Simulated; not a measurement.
Structure search for NbAl₄F₃

The calculation used DFT PBE, scalar-relativistic, plane waves, PAW. Settings: cutoff 420 eV, Γ-centred meshes spaced at most about 0.3 Å⁻¹, and about 0.25 Å⁻¹ or finer for metals (2π included), Gaussian smearing. No spin polarisation.

Formation energies are uncorrected and refer to the elements' standard structures at the same level (F₂ as a molecule).

Temperature and zero-point effects are left out. The comparison covers the computed candidates alone. For metals, differences of a few meV/atom aren't resolved. Weakly bound directions are ill-defined at this level, which has no dispersion term (P4mm), and this can change margins and order among such cells. A magnetic state wasn't ruled out in cells without spin, among them P4mm, Cm, Amm2.

Invented guesses were relaxed alike, and ends that match in structure were merged. ΔE counts from the first row. Coordination counts F atoms around Al and Nb (those within 1.25 times the shortest such distance or 1.15 times the sum of covalent radii, 1.27 where that leaves under three; a plus sign parts nearer from farther groups; the shortest distance is added where it exceeds 1.18 times the sum of covalent radii; a slash parts the counts of unlike sites). The ends were matched against large subsets of the Crystallography Open Database and the Materials Project, so a missing match doesn't prove that a structure is unreported.

| # | reached from | type and space group | atoms | Å³/atom | coordination | ΔE (meV/atom) | gap on mesh (eV) | in databases |
| --- | --- | --- | --- | --- | --- | --- | --- | --- |
| 1 | a cell proposed by chemical analogy | P4mm (No. 99) | 8 | 19.5 | Nb 4 from 4.4 Å, Al 2 from 3.9 Å/4 from 4.0 Å/1+4 | 0 | 0.00 | no match |
| 2 | random cell | Cm (No. 8) | 8 | 16.8 | Nb 2, Al 1/3/4+2 from 3.1 Å | 7 | 0.00 | no match |
| 3 | Ga4BiAs3 type (Amm2) | Amm2 (No. 38) | 8 | 17.6 | Nb 1+8 from 3.6 Å, Al 2/2 from 2.7 Å | 158 | 0.00 | no match |

The lowest: Space group P4mm (No. 99), tetragonal, a = 3.687 Å, c = 11.467 Å. Around Al on a site of symmetry 4mm lie 1 F at 1.66 Å and 4 F at 1.89 Å; around Al on a second site of symmetry 4mm lie 4 Nb at 2.64 Å and 4 Al at 3.02 Å; Al on a site of symmetry 2mm has 4 Al at 2.61 Å, 2 Nb at 2.71 Å and 2 Al at 3.02 Å; Nb is surrounded by 8 Al at 2.64–2.71 Å; around F on a site of symmetry 4mm lies 1 Al at 1.66 Å; 1 more site not described. Its energy over the elements is −1.42 eV/atom. It lies below the elements, which doesn't yet make it stable against other compounds or structures. An observed structure of this formula, if there is one, may be missing.

```
Al Nb F
1.0
     3.68741    0.00000    0.00000
     0.00000    3.68741    0.00000
     0.00000    0.00000   11.46660
Al Nb F
4 1 3
Cartesian
  0.0000 0.0000 0.4288
  0.0000 0.0000 7.9162
  0.0000 1.8437 5.5249
  1.8437 0.0000 5.5249
  1.8437 1.8437 7.5059
  0.0000 0.0000 2.0882
  0.0000 1.8437 0.0108
  1.8437 0.0000 0.0108
```

The second: Space group Cm (No. 8), monoclinic, a = 5.682 Å, b = 8.172 Å, c = 5.874 Å, β = 99.0°. Al on a site of symmetry 1 is surrounded by 2 Nb at 2.63–2.64 Å, 4 Al at 2.78–2.84 Å, 2 Al at 3.07–3.08 Å and 4 F at 3.12–3.41 Å; Al on a site of symmetry m has 1 F at 1.85 Å, 4 Al at 2.78–2.81 Å and 2 Nb at 2.84–2.90 Å; Nb has 2 F at 2.36 Å, 5 Al at 2.63–2.67 Å and 2 Al at 2.84–2.90 Å; around F on a site of symmetry m lie 2 Al at 1.85–1.87 Å, 2 F at 2.66 Å, 2 F at 2.92 Å, 2 Al at 3.40 Å and 1 Nb at 3.40 Å; 2 more sites not described. Counting F atoms around Al and Nb, the first has Nb 4 from 4.4 Å, Al 2 from 3.9 Å/4 from 4.0 Å/1+4 and the second has Nb 2, Al 1/3/4+2 from 3.1 Å. Cells relaxed within their symmetry can be saddle points.

```
Al Nb F
1.0
     2.84093   -4.08593    0.00000
     2.84093    4.08593    0.00000
    -0.91884    0.00000    5.80203
Al Nb F
4 1 3
Direct
  0.85061 0.35118 0.32431
  0.35118 0.85061 0.32431
  0.32044 0.32044 0.10428
  0.90099 0.90099 0.63587
  0.82643 0.82643 0.17505
  0.21592 0.21592 0.78975
  0.65841 0.95477 0.82855
  0.95477 0.65841 0.82855
```

Some candidate types were left out of the draw beforehand, so a known form may be missing.
